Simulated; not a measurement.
## Structure search for Os2W

Theory: DFT PBE, scalar-relativistic, plane waves, PAW. Settings: cutoff 420 eV, Γ-centred meshes spaced at most about 0.3 Å⁻¹, and about 0.25 Å⁻¹ or finer for metals (2π included), Gaussian smearing. No spin polarisation.

Energies over the elements count from the elements' standard structures at the same level, with no fitted energy shifts.

These are static total energies at zero pressure. The comparison covers the computed candidates alone. These runs have no spin–orbit coupling, which can matter for Os and W.

Invented guesses were relaxed alike, and ends that match in structure were merged. ΔE counts from the first row. Coordination counts all near atoms (those within 1.25 times the shortest distance at each site; a plus sign parts nearer from farther groups). The ends were matched against large subsets of the Crystallography Open Database and the Materials Project, so a missing match doesn't prove that a structure is unreported.

```csv
#,reached from,type and space group,atoms,Å³/atom,coordination,ΔE (meV/atom),gap on mesh (eV),in databases
1,ThCu2 type (P6/mmm),P6/mmm (No. 191),3,15.2,"Os 11, W 14",0,0.00,no match
2,cubic Laves (C15) type (Fd-3m),"cubic Laves (C15), Fd-3m (No. 227)",6,15.6,"Os 6+6, W 16",275,0.00,no match
3,K2O type (Fm-3m),"fluorite, Fm-3m (No. 225)",3,17.7,"Os 4+6, W 8",467,0.00,no match
4,random cell with space group P4_2/mmc,P4_2/mmc (No. 131),6,17.5,"Os 2+8, W 2+8",778,0.00,no match
```

The lowest: Space group P6/mmm (No. 191), hexagonal, a = 4.362 Å, c = 2.762 Å. Around Os lie 3 Os at 2.52 Å, 2 Os at 2.76 Å and 6 W at 2.87 Å; around W lie 2 W at 2.76 Å and 12 Os at 2.87 Å. Its energy over the elements is +0.18 eV/atom. The separate elements lie lower, so it is unstable against them. An observed structure of this formula, if there is one, may be missing.

```yaml
crystal:
  lattice:
    - [4.36210, 0.00000, 0.00000]
    - [-2.18105, 3.77769, 0.00000]
    - [0.00000, 0.00000, 2.76158]
  atoms:
    - { symbol: Os, position: [0.33333, 0.66667, 0.50000] }
    - { symbol: Os, position: [0.66667, 0.33333, 0.50000] }
    - { symbol: W, position: [0.00000, 0.00000, 0.00000] }
```

The second: Space group Fd-3m (No. 227), cubic, a = 7.200 Å. Os has 6 Os at 2.55 Å and 6 W at 2.99 Å; around W lie 12 Os at 2.99 Å and 4 W at 3.12 Å. Counting all near atoms, the first has Os 11, W 14 and the second has Os 6+6, W 16. Cells relaxed within their symmetry can be saddle points. Some candidate types were left out of the draw beforehand, so a known form may be missing.
